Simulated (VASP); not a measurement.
Crystal: VSe.

```xyz
2
Lattice="3.3195 0.0000 0.0000 0.0000 3.3195 0.0000 0.0000 0.0000 3.3195" Properties=species:S:1:pos:R:3 pbc="T T T"
V     0.0000    0.0000    0.0000
Se    1.6598    1.6598    1.6598
```

The cell comes from a database or a generator and needn't be the stable form of this composition.

Base run:

- Program: VASP 6.6.1
- Functional: PBE
- Potentials or basis: VASP PAW PBE potentials, release 64 (V_sv, Se)
- Cutoff: 520 eV
- k mesh: 6 × 6 × 6
- Occupations: gaussian, width 0.05 eV
- Spin: no spin polarisation
- Hubbard terms: V d U = 2 eV

Its results: band gap on the k mesh none (metal or under the smearing width); pressure -14.8 GPa.

The run is repeated on the same cell with these changes: spin from no spin polarisation to collinear spin, random start; further incar settings from ALGO = Normal; EDIFF = 1e-06 to ALGO = Normal; EDIFF = 1e-07; NBANDS = 20. What comes out?

Band gap on the k mesh none (metal or under the smearing width); pressure -2.6 GPa; net moment 2.97 μB per cell; site moments V +2.78; Se -0.28 μB.

Caveats: U without spin polarisation on a metal has little footing (some runs).

Not every run made on this cell is shown here.

Cost: of two timed runs behind this (PBE+U single point; inputs of 2 atoms), the shorter took 17 s of wall time and the longer 64 s, on one MPI rank of Intel Xeon Platinum 8259CL (Skylake/Cascade Lake). Launch command: `mpirun -np 1 vasp_std > vasp.out`. The hosts were shared, so the times are rough.
